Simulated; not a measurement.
A crystal relaxed with r2SCAN has space group P-4m2 (No. 115) and a = 3.665 Å, c = 10.676 Å.

```json
{"atom": "Xx", "site": "2g", "x": "0.5000", "y": "0.0000", "z": "0.8922"}
{"atom": "As", "site": "1b", "x": "0.5000", "y": "0.5000", "z": "0.0000"}
{"atom": "As", "site": "2e", "x": "0.0000", "y": "0.0000", "z": "0.2147"}
{"atom": "Ga", "site": "2g", "x": "0.5000", "y": "0.0000", "z": "0.3585"}
{"atom": "As", "site": "1c", "x": "0.5000", "y": "0.5000", "z": "0.5000"}
```

The r2SCAN gap is indirect, 0.560 eV (Γ to Z), below the direct gap of 0.564 eV at Γ. Least and direct gap differ so little that the kind isn't settled. HSE06 gives an indirect gap of 1.011 eV, from Γ to Z; the least direct gap is 1.014 eV at Γ. Least and direct gap differ so little that the kind isn't settled. Meshes: r2SCAN 8×8×4, HSE06 4×4×2. r2SCAN's ε∞ is 11.0 along x and y, 11.1 along z.

Q: Which element is Xx?
A. B
B. In
C. Tl
D. Al

A: A. Xx is B: GaBAs₂, ordered on the zincblende lattice (P-4m2) with 8 atoms a cell. Around B lie 4 As at 2.16 Å; around As lie 4 B at 2.16 Å; around As lie 2 B at 2.16 Å and 2 Ga at 2.39 Å; around Ga lie 4 As at 2.38–2.39 Å; around As lie 4 Ga at 2.38 Å.

Simulation only: spin-unpolarised, and no claim that this is the phase found in nature.

The runs are scalar-relativistic, without spin-orbit coupling.

The meshes of the hybrids are coarse, so their gaps aren't converged to the digits shown.

Time and hardware: 7 timed runs behind this (inputs of 8 atoms) needed 11 s to 2.7 min of wall time each (median 27 s), on 4 threads of Intel Xeon Platinum 8488C (Sapphire Rapids). Among them: r2SCAN single point, 15 s; r2SCAN relaxation, 27 s; HSE06 single point, 74 s. This isn't a like-for-like benchmark. The hosts were shared, so the times are rough. The program was a development build.
